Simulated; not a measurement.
The calculation used DFT PBE, scalar-relativistic, plane waves, PAW. All cells share a 420 eV cutoff and Γ-centred k meshes spaced at most about 0.3 Å⁻¹ (about 0.25 or finer for metals, 2π included). Spin is collinear in cells that carry moments; the others ran without spin or lost their moments.

Temperature and zero-point effects are left out.

Task: Which of these relaxed structures of CoGe4Ru3 is the lowest in energy?
A.
(parallel moments up to 0.7 μB)
Space group R3:H (No. 146). a = 6.822 Å, b = 6.822 Å, c = 8.463 Å, α = 90.00°, β = 90.00°, γ = 120.00°
```csv
atom,site,symmetry,x,y,z
Ge,3a,3.,0.3333,0.6667,0.0062
Ge,9b,1,0.9476,0.3842,0.2223
Co,3a,3.,0.3333,0.6667,0.2933
Ru,9b,1,0.7418,0.9934,0.1223
```

B.
(no moments)
Space group C2/m (No. 12). a = 12.022 Å, b = 3.866 Å, c = 5.304 Å, α = 90.00°, β = 102.07°, γ = 90.00°
```tsv
atom	site	symmetry	x	y	z
Co	2a	2/m	0.0000	0.0000	0.0000
Ge	4i	m	0.3184	0.5000	0.1636
Ge	4i	m	0.0660	0.5000	0.2633
Ru	2c	2/m	0.0000	0.0000	0.5000
Ru	4i	m	0.2927	0.5000	0.6755
```

Result: A. The other, B, lies 100 meV/atom higher. Counting Ge atoms around Co and Ru (those within 1.25 times the shortest such distance or 1.15 times the sum of covalent radii; a plus sign parts nearer from farther groups; a slash parts the counts of unlike sites): A has Co 4+3, Ru 7; B has Co 6, Ru 6/6+1. Both come from invented guesses.

The magnetic state reached may not be the lowest. Cells relaxed within their symmetry can be saddle points. Some candidate types were left out of the draw beforehand, so a known form may be missing.
